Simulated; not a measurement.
Theory: DFT PBE, scalar-relativistic, plane waves, PAW, and for the lanthanide a 4f-in-core norm-conserving potential. Several structures of HoO3 were relaxed, and the powder pattern of one of them was computed from 10° to 70° in 2θ (λ = 1.5406 Å; lines under 1 % are left out).

Cu Kα1 powder pattern (kinematic, no thermal factors).
2θ (°) (relative intensity): 20.39 (56), 25.92 (100), 33.20 (75), 41.47 (9), 45.72 (35), 49.55 (44), 50.54 (32), 53.30 (14), 57.66 (17), 63.41 (16), 64.15 (2), 69.70 (15)

Task: Which structure gives it?
A.

```cif
data_structure
_symmetry_space_group_name_H-M 'P4/mmm'
_symmetry_Int_Tables_number 123
_cell_length_a 3.3219
_cell_length_b 3.3219
_cell_length_c 4.3580
_cell_angle_alpha 90.000
_cell_angle_beta 90.000
_cell_angle_gamma 90.000
_cell_volume 48.09
loop_
_atom_site_label
_atom_site_type_symbol
_atom_site_symmetry_multiplicity
_atom_site_Wyckoff_symbol
_atom_site_fract_x
_atom_site_fract_y
_atom_site_fract_z
_atom_site_occupancy
Ho1 Ho 1 b 0.00000 0.00000 0.50000 1
O1 O 1 c 0.50000 0.50000 0.00000 1
O2 O 1 a 0.00000 0.00000 0.00000 1
O3 O 1 d 0.50000 0.50000 0.50000 1
```

B.

```cif
data_structure
_symmetry_space_group_name_H-M 'P-6m2'
_symmetry_Int_Tables_number 187
_cell_length_a 3.9661
_cell_length_b 3.9661
_cell_length_c 4.3516
_cell_angle_alpha 90.000
_cell_angle_beta 90.000
_cell_angle_gamma 120.000
_cell_volume 59.28
loop_
_atom_site_label
_atom_site_type_symbol
_atom_site_symmetry_multiplicity
_atom_site_Wyckoff_symbol
_atom_site_fract_x
_atom_site_fract_y
_atom_site_fract_z
_atom_site_occupancy
Ho1 Ho 1 b 0.00000 0.00000 0.50000 1
O1 O 1 a 0.00000 0.00000 0.00000 1
O2 O 2 i 0.66667 0.33333 0.66998 1
```

C.

```cif
data_structure
_symmetry_space_group_name_H-M 'Fm-3m'
_symmetry_Int_Tables_number 225
_cell_length_a 5.5285
_cell_length_b 5.5285
_cell_length_c 5.5285
_cell_angle_alpha 90.000
_cell_angle_beta 90.000
_cell_angle_gamma 90.000
_cell_volume 168.98
loop_
_atom_site_label
_atom_site_type_symbol
_atom_site_symmetry_multiplicity
_atom_site_Wyckoff_symbol
_atom_site_fract_x
_atom_site_fract_y
_atom_site_fract_z
_atom_site_occupancy
Ho1 Ho 4 a 0.00000 0.00000 0.00000 1
O1 O 8 c 0.25000 0.75000 0.75000 1
O2 O 4 b 0.50000 0.00000 0.00000 1
```

D.

```cif
data_structure
_symmetry_space_group_name_H-M 'P-3m1'
_symmetry_Int_Tables_number 164
_cell_length_a 3.7400
_cell_length_b 3.7400
_cell_length_c 4.5031
_cell_angle_alpha 90.000
_cell_angle_beta 90.000
_cell_angle_gamma 120.000
_cell_volume 54.55
loop_
_atom_site_label
_atom_site_type_symbol
_atom_site_symmetry_multiplicity
_atom_site_Wyckoff_symbol
_atom_site_fract_x
_atom_site_fract_y
_atom_site_fract_z
_atom_site_occupancy
Ho1 Ho 1 b 0.00000 0.00000 0.50000 1
O1 O 2 d 0.33333 0.66667 0.68205 1
O2 O 1 a 0.00000 0.00000 0.00000 1
```

Result: B. Its strongest line, at 2θ = 25.92°, has d = λ/(2 sin θ) = 3.435 Å and is the (1 0 0) reflection of the conventional P-6m2 cell with a = 3.966 Å, c = 4.352 Å. The others have their strongest lines at 33.9° (A); 27.9° (C); 27.5° (D).

The cells needn't be stable.

The lanthanide is trivalent by construction, without f bands, f moments or other valences.
